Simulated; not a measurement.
Input

```yaml
crystal:
  lattice:
    - [5.486542262, 0.0, 0.0]
    - [-2.743271131, 4.7514849778, 0.0]
    - [0.0, 0.0, 3.3330254434]
  atoms:
    - { symbol: Pb, position: [1.0, 1.0, 0.0] }
    - { symbol: Pb, position: [0.3333333333, 0.6666666667, 0.5] }
    - { symbol: Pb, position: [0.6666666667, 0.3333333333, 0.5] }
hamiltonian:
  xc: pbesol
  pseudopotentials:
    kind: paw
    paw:
      Pb: "pseudopotentials/Pb.paw"
basis:
  ecutwfc: 420
  fft_grid_basis: typed
kpoints:
  mp_grid: { grid: [8, 8, 11], shift: [0, 0, 0] }
magnetization:
  spin_polarized: false
scf:
  occupations: { method: fermi_dirac, width: 0.1 }
  lower_state_search: "off"
output:
  stress: true
  write_density: true
  write_potential: true
  elf: true
  volumetric_format: npy
```

Output

```
Warning: the record states the generating functional pbe (its physics header spells it `PBE`), which answers neither for hamiltonian.xc's functional nor for the pbesol family's — results may be inconsistent (PPs are generated against a specific XC)
Engine: dft, aarch64-unknown-linux-gnu
Pseudopotentials: kind: paw
Pseudopotential: Pb, paw, valence charge 14, recommended cutoff 420 eV (normal) 
Functional definition: PBEsol
  exchange = pbesol_x
  correlation = pbesol_c
Crystal: 3 atoms, lattice volume = 86.889 Å³
Basis set: ecut = 420 eV, 1709 PW (Γ)
Bands: 26, of which v1, the nominal top of the filled ones, is band 21 counted from 1 (20 counted from 0)
Symmetry: 24 space group operations
Space group: P6/mmm (ITA 191), of the structure as read, at distance tolerance 4.4e-5 Å
k-points: 60 of 704
Non-local potential: Pb, projectors of the file, l = 0: 2, l = 1: 2, l = 2: 2, l = 3: 2
PAW form: soft (Blöchl's): semilocal exchange-correlation on the pseudo side does not see the compensation charge
PAW frozen core: Pb, regenerated for the run's functional, and the local potential with it (the file was generated under x = pbe(κ = 0.804, μ = 0.2195149727645171), c = pbe(β = 0.06672455060314922))
PAW one-centre angular grid: Pb, 590 points (default); XC on 64 Gauss nodes
Initial density: superposition of atomic densities (neutral atoms: chi_scale 0, normalization atom), corrected by the library's trained network
Initial wavefunctions: pseudopotential atomic-orbital guess
Functional: x = pbesol(κ = 0.804, μ = 0.12345679012345678), c = pbesol(β = 0.046)
SCF iter   1: F=—  HF=-35264.708619 eV  |F-HF|=—  |Δ(HF+E_count)|=         —  Δρ=2.30e-3  dr2=4.73e-3  ethr=1.77e-3  ⟨swp⟩=7.3  Hψ=7875  notcnv=0
SCF iter   2: F=—  HF=-35264.705607 eV  |F-HF|=—  |Δ(HF+E_count)|=   3.01e-3  Δρ=1.41e-3  dr2=1.91e-3  ethr=1.13e-5  ⟨swp⟩=2.4  Hψ=3211  notcnv=0
SCF iter   3: F=—  HF=-35264.704938 eV  |F-HF|=—  |Δ(HF+E_count)|=   6.69e-4  Δρ=4.66e-4  dr2=1.23e-4  ethr=4.56e-6  ⟨swp⟩=2.0  Hψ=2810  notcnv=0
SCF iter   4: F=—  HF=-35264.704930 eV  |F-HF|=—  |Δ(HF+E_count)|=   8.12e-6  Δρ=2.63e-4  dr2=5.30e-5  ethr=2.93e-7  ⟨swp⟩=2.0  Hψ=2812  notcnv=0
SCF iter   5: F=—  HF=-35264.704916 eV  |F-HF|=—  |Δ(HF+E_count)|=   1.36e-5  Δρ=1.24e-4  dr2=1.14e-5  ethr=1.26e-7  ⟨swp⟩=2.0  Hψ=2802  notcnv=0
SCF iter   6: F=—  HF=-35264.704912 eV  |F-HF|=—  |Δ(HF+E_count)|=   4.30e-6  Δρ=3.05e-5  dr2=6.88e-7  ethr=2.72e-8  ⟨swp⟩=2.6  Hψ=2737  notcnv=0
SCF iter   7: F=-35264.704912 eV  HF=-35264.704912 eV  |F-HF|=1.08e-8  |Δ(HF+E_count)|=   2.73e-7  Δρ=4.51e-6  dr2=1.43e-8  ethr=2.38e-10  ⟨swp⟩=9.0  Hψ=12164  notcnv=0
SCF 1 converged in 7 iterations: F = -35264.704912 eV  dr2 = 1.43e-8
SCF converged after 7 iterations
Free energy (F): -35264.704912 eV
Harris-Foulkes:  -35264.704912 eV  (|F-HF|=1.08e-8)
Internal energy: -35264.666273 eV  (E = F + TS)
E sigma→0 (E₀):  -35264.685592 eV
Entropy (-TS):   -0.038639 eV (-12.880 meV/atom)
Fermi energy:    11.434275 eV
--- Per-component energies (eV) ---
  E_band       = -89.101182
  E_kinetic    = 870.147881
  E_local      = -2970.940269  (includes V_loc(G=0)·N_el)
  E_nonlocal   = 1055.053058
  E_hartree    = 1181.934712
  E_xc         = -658.254419
  E_vxc        = -399.903668  (∫ρ·V_xc dr)
  E_paw        = -30767.625217  (= ΣΔE_a)
  E_vpaw       = -1007.334030  (= ΣTr[D̂ρ^β])
  E_aug_tail   = 0.000137  (compensation charges beyond the density's cutoff)
  E_ewald      = -3975.168505
  E_core_change = 0.186350  (= ΣΔE_core)
  E_smearing   = -0.038639  (= −TS)
  E_closure    = 0.000000  (closes the sum)
  Σ components = -35264.704912   (vs F -35264.704912, Δ=0.00e0)
--- Stress (GPa, compression-positive) ---
        2.696862       0.000000      -0.000000
       -0.000000       2.696862       0.000000
       -0.000000       0.000000       1.315822
  P = ⅓ Tr σ = 2.2365 GPa (22.365 kbar)
--- Band table (eV; the first three rows and the last of 60) ---
  k-point 0: bands = ["-5.8200", "-5.6842", "-5.5825", "-5.5825", "-5.5139", "-5.5139", "-5.5080", "-5.5061", "-5.5061", "-5.3829", "-5.3829", "-5.3552", "-5.3552", "-5.2267", "-5.2267", "-0.6348", "4.0286", "4.4754", "9.1797", "9.1797", "9.2951", "9.2951", "14.4587", "18.5311", "19.6043", "19.6043"]
  k-point 1: bands = ["-5.7880", "-5.6579", "-5.5897", "-5.5897", "-5.5352", "-5.5352", "-5.5084", "-5.5084", "-5.4748", "-5.3833", "-5.3833", "-5.3453", "-5.3453", "-5.2357", "-5.2357", "-0.5169", "4.0893", "4.5736", "9.2887", "9.2887", "9.4276", "9.4276", "13.3285", "18.3305", "18.5111", "19.3515"]
  k-point 2: bands = ["-5.7017", "-5.6135", "-5.6135", "-5.5885", "-5.5837", "-5.5837", "-5.5100", "-5.5100", "-5.3852", "-5.3839", "-5.3839", "-5.3315", "-5.3315", "-5.2555", "-5.2555", "-0.1629", "4.2468", "4.8675", "9.6020", "9.6020", "9.8185", "9.8185", "11.4768", "16.1017", "16.3461", "18.3301"]
  k-point 59: bands = ["-5.6884", "-5.6621", "-5.6323", "-5.6170", "-5.5925", "-5.5752", "-5.5084", "-5.4719", "-5.4640", "-5.4151", "-5.3464", "-5.3449", "-5.1634", "-5.1356", "-5.1335", "3.6286", "3.9095", "4.1837", "7.6333", "8.1624", "8.8279", "12.2000", "13.5400", "13.9923", "14.1536", "15.1518"]
```

The PBEsol equation of state behind this (3 atoms in its input) took 5.9 s of wall time on 2 threads of Arm Neoverse V1. The host was shared, and the program was a development build.
